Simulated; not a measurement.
Input deck for the program, then the block of the output on the nuclei.

The cell is a COD entry, ions relaxed with PBE at fixed cell.

```yaml
crystal:
  lattice:
    - [7.3905, 0.0, 0.0]
    - [0.0, 4.088, 0.0]
    - [0.0, 0.0, 10.0209]
  atoms:
    - { symbol: H, position: [0.2940002002, 0.25, 0.384483446] }
    - { symbol: H, position: [0.2059997998, 0.75, 0.884483446] }
    - { symbol: H, position: [0.7940002002, 0.25, 0.115516554] }
    - { symbol: H, position: [0.7059997998, 0.75, 0.615516554] }
    - { symbol: Pb, position: [0.197299148, 0.25, 0.0861039969] }
    - { symbol: Pb, position: [0.302700852, 0.75, 0.5861039969] }
    - { symbol: Pb, position: [0.697299148, 0.25, 0.4138960031] }
    - { symbol: Pb, position: [0.802700852, 0.75, 0.9138960031] }
    - { symbol: Br, position: [0.0540882243, 0.75, 0.3211537444] }
    - { symbol: Br, position: [0.4459117757, 0.25, 0.8211537444] }
    - { symbol: Br, position: [0.5540882243, 0.75, 0.1788462556] }
    - { symbol: Br, position: [0.9459117757, 0.25, 0.6788462556] }
    - { symbol: O, position: [0.3762559313, 0.25, 0.4605887556] }
    - { symbol: O, position: [0.1237440687, 0.75, 0.9605887556] }
    - { symbol: O, position: [0.8762559313, 0.25, 0.0394112444] }
    - { symbol: O, position: [0.6237440687, 0.75, 0.5394112444] }
kpoints:
  mp_grid: { grid: [3, 6, 3] }
scf:
  occupations: { method: fermi_dirac, width: 0.02 }
hamiltonian:
  xc: r2scan
  pseudopotentials: { kind: paw }
output:
  forces: true
  stress: true
  populations: true
  efg:
    quadrupole_moments_barn: { H: 0.00285783, Br: 0.2579, O: -0.02558 }
    contact_densities: true
```

```sh
dft run input.yaml --threads 1 --pin off --max-ram 3072MiB --backend cpu --events-out ev --progress --plain --runs-dir out
```

Of the output, the block on the nuclei alone is shown; the set-up, the SCF iterations, energies, forces and stress are cut. One atom of each set with nearly equal values is shown.

```
--- PAW observables at the nuclei: V_zz in 10²¹ V/m², potentials from the cell's mean, atoms counted from 1 ---
  atom   1  H  V_zz =    +4.065223   η = 0.0060   by run symmetry: allowed   C_q = +0.2809 MHz
            electrostatic potential = -40.624263 V   contact ρ = 2.955196 e/Å³
  atom   5  Pb V_zz =   +14.397658   η = 0.6829   by run symmetry: allowed
            electrostatic potential = -17476.295656 V   contact ρ = 16525762.292541 e/Å³
  atom   9  Br V_zz =    +4.239871   η = 0.3899   by run symmetry: allowed   C_q = +26.4398 MHz
            electrostatic potential = -4909.227480 V   contact ρ = 292999.444199 e/Å³
  atom  13  O  V_zz =   +10.619803   η = 0.0486   by run symmetry: allowed   C_q = -6.5686 MHz
            electrostatic potential = -622.584530 V   contact ρ = 2152.226588 e/Å³
```

The run took 29 s of wall time (30 s of CPU time) and 1.2 GiB at its peak, on 1 thread of Intel Xeon Platinum 8559C (Emerald Rapids) (x86_64; 4 cores open to the job, memory cap 3.0 GiB, no GPU), a shared host with a load of 0.5 a core.

The largest force is 0.4 eV/Å, so the atoms aren't at the calculated equilibrium and relaxing them would move these values. Spin–orbit coupling is left out, which by the program's warning shifts gradients at and beside Pb by some per cent, and by up to a factor of two.
